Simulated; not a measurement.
## A failed SCF run of NaBF$_{4}$

NaBF$_{4}$ is taken as a strained cell with displaced atoms (not relaxed), 12 atoms in the cell.

These are results of DFT, PBE, PAW, plane waves, scalar-relativistic, not measurements.

```yaml
crystal:
  lattice:
    - [3.477916, 3.174354, -0.002775]
    - [3.460311, -3.155133, 0.028172]
    - [-0.025228, 0.033565, -6.999164]
  atoms:
    - { symbol: Na, position: [0.663393, 0.343407, 0.765462] }
    - { symbol: Na, position: [0.333438, 0.6599, 0.238158] }
    - { symbol: B, position: [0.142702, 0.824015, 0.752898] }
    - { symbol: B, position: [0.807547, 0.148198, 0.255862] }
    - { symbol: F, position: [0.302533, 0.726596, 0.896872] }
    - { symbol: F, position: [0.726018, 0.281025, 0.407831] }
    - { symbol: F, position: [0.726874, 0.273396, 0.081867] }
    - { symbol: F, position: [0.297131, 0.717814, 0.583401] }
    - { symbol: F, position: [0.20552, 0.133129, 0.751983] }
    - { symbol: F, position: [0.808489, 0.881858, 0.253728] }
    - { symbol: F, position: [0.135543, 0.207888, 0.238705] }
    - { symbol: F, position: [0.865534, 0.798632, 0.743504] }
hamiltonian:
  xc: pbe
  pseudopotentials: { kind: paw }
basis:
  ecutwfc: 420
kpoints:
  mp_grid: { grid: [3, 3, 2] }
scf:
  occupations: { method: fermi_dirac, width: 0.03 }
  lower_state_search: "off"
  algorithm: density_mixing
  max_iter: 60
  mixing: { algorithm: anderson, ndim: 1, beta: 0.05, preconditioner: none }
output:
  forces: true
  stress: true
```

The starting density is a sum of atomic densities corrected by a trained network, so it is already close to self-consistency.

Gaps of semilocal functionals run low against measured ones.

Wall time and machine: 11 s on 2 threads of Intel(R) Xeon(R) Platinum 8259CL CPU @ 2.50GHz (shared host), peak memory 0.41 GiB.

```
SCF iter   1: F=—  HF=-9763.018942 eV  |F-HF|=—  |Δ(HF+E_count)|=         —  Δρ=1.28e-3  dr2=1.02e-3  ethr=1.77e-3  ⟨swp⟩=6.4  Hψ=2241  notcnv=0  defer=13
SCF iter   2: F=—  HF=-9763.018411 eV  |F-HF|=—  |Δ(HF+E_count)|=   5.31e-4  Δρ=1.23e-3  dr2=9.74e-4  ethr=1.27e-6  ⟨swp⟩=3.0  Hψ=1068  notcnv=0  defer=55
SCF iter   3: F=—  HF=-9763.018575 eV  |F-HF|=—  |Δ(HF+E_count)|=   1.64e-4  Δρ=1.15e-3  dr2=8.17e-4  ethr=1.22e-6  ⟨swp⟩=1.0  Hψ=455  notcnv=0  defer=27
automatic band count: iteration 3 solves 49 bands in place of 52: the levels show a gap, and the empty bands left out lie too high to hold charge; the band table lists the bands solved (type scf.n_extra_bands for more)
SCF iter   4: F=—  HF=-9763.018728 eV  |F-HF|=—  |Δ(HF+E_count)|=   1.52e-4  Δρ=1.08e-3  dr2=6.92e-4  ethr=1.02e-6  ⟨swp⟩=1.0  Hψ=455  notcnv=0  defer=27
SCF iter   5: F=—  HF=-9763.018870 eV  |F-HF|=—  |Δ(HF+E_count)|=   1.42e-4  Δρ=1.02e-3  dr2=5.88e-4  ethr=8.65e-7  ⟨swp⟩=1.0  Hψ=455  notcnv=0  defer=27
SCF iter   6: F=—  HF=-9763.019000 eV  |F-HF|=—  |Δ(HF+E_count)|=   1.30e-4  Δρ=9.62e-4  dr2=5.05e-4  ethr=7.35e-7  ⟨swp⟩=1.0  Hψ=455  notcnv=0  defer=27
[... 47 iterations left out ...]
SCF iter  54: F=—  HF=-9763.020108 eV  |F-HF|=—  |Δ(HF+E_count)|=   1.25e-6  Δρ=8.13e-5  dr2=2.39e-6  ethr=3.31e-9  ⟨swp⟩=1.0  Hψ=455  notcnv=0  defer=28
SCF iter  55: F=—  HF=-9763.020109 eV  |F-HF|=—  |Δ(HF+E_count)|=   1.13e-6  Δρ=7.73e-5  dr2=2.16e-6  ethr=2.99e-9  ⟨swp⟩=1.0  Hψ=455  notcnv=0  defer=28
SCF iter  56: F=—  HF=-9763.020110 eV  |F-HF|=—  |Δ(HF+E_count)|=   1.03e-6  Δρ=7.35e-5  dr2=1.95e-6  ethr=2.70e-9  ⟨swp⟩=1.0  Hψ=455  notcnv=0  defer=28
SCF iter  57: F=—  HF=-9763.020111 eV  |F-HF|=—  |Δ(HF+E_count)|=   9.29e-7  Δρ=6.98e-5  dr2=1.76e-6  ethr=2.43e-9  ⟨swp⟩=1.0  Hψ=455  notcnv=0  defer=28
SCF iter  58: F=—  HF=-9763.020112 eV  |F-HF|=—  |Δ(HF+E_count)|=   8.41e-7  Δρ=6.64e-5  dr2=1.58e-6  ethr=2.19e-9  ⟨swp⟩=1.0  Hψ=985  notcnv=0
SCF iter  59: F=—  HF=-9763.020112 eV  |F-HF|=—  |Δ(HF+E_count)|=   7.62e-7  Δρ=6.31e-5  dr2=1.43e-6  ethr=1.98e-9  ⟨swp⟩=1.0  Hψ=985  notcnv=0
SCF iter  60: F=—  HF=-9763.020113 eV  |F-HF|=—  |Δ(HF+E_count)|=   6.90e-7  Δρ=6.00e-5  dr2=1.29e-6  ethr=1.79e-9  ⟨swp⟩=1.0  Hψ=1407  notcnv=0
did not converge after 60 iterations: dr2 = 1.29e-6 (threshold 1.00e-7), under the density mixer `anderson` [...]
```

**Question.** Diagnose the failure and say what to change.

**Answer.** The residual is still falling at the end, but too slowly: by 2.9 decades in 60 iterations (from 1.0e-03 to 1.3e-06 eV); the run has run out of iterations. The setting at fault is “linear mixing, β 0.05, no preconditioner”: with the default settings (MSR1 mixing, preconditioner Resta) the same cell converges in 7 iterations, with a gap of 6.68 eV on the k-mesh. With simple mixing and a small β each step removes only a small part of the error. Changes that cure it: iteration limit raised to 200 (86 iterations); β raised to 0.5 (8 iterations). No help: Kerker preconditioner added (still too slow, last residual 4e-05 eV).
